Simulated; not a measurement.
**Two states of FeCuSeO**

```xyz
8
Lattice="3.8445 -0.0151 -0.0033 -0.0151 3.8827 -0.0291 -0.0074 -0.0657 8.6275" Properties=species:S:1:pos:R:3 pbc="T T T"
Cu    2.7762    0.8202    4.1613
Cu    0.7492    2.8127    4.2606
Se    0.9227    0.9985    2.9195
Se    2.8911    2.9862    5.6056
Fe    1.0722    2.9440    0.0131
Fe    2.7703    0.9664    0.0341
O     0.9686    0.8151    7.9431
O     2.9279    2.9590    0.6452
```

Level: PBE, with U_eff = 6.65 eV on Cu d, U_eff = 6.98 eV on Fe d (all-electron-ortho-atomic projectors); 420 eV; 5×5×2 (shifted by 0, 0.5, 0 steps) mesh; fermi-dirac occupations (width 0.0115 eV); the program, fixed geometry.

State A: Fe5 up, Fe6 up (collinear spin). State B: Fe5 up, Fe6 down (collinear spin).

**Question.** Compare the two self-consistent states.

**Answer.** State B is lower by 28.9 meV an atom at zero smearing.

```tsv
state	free energy (meV/atom)	largest moment in a small sphere (μB)	net moment (μB/cell)	gap on mesh (eV)	pressure (GPa)	largest force (eV/Å)
A	28.9	3.34	7.97	metal	11.7	2.67
B	0.0	3.30	0.02	metal	10.7	2.49
```

Origin: a cell with some sites substituted, so it need not be a known compound. Caveats: another magnetic order, which this cell may not hold, can open a gap; the k mesh is coarse if the cell is a metal; atoms or cell far from equilibrium.

Of two timed runs behind this (inputs of 8 atoms), the shorter took 2.4 min of wall time and the longer 3.8 min, on one thread (processor not recorded). The program was a development build.
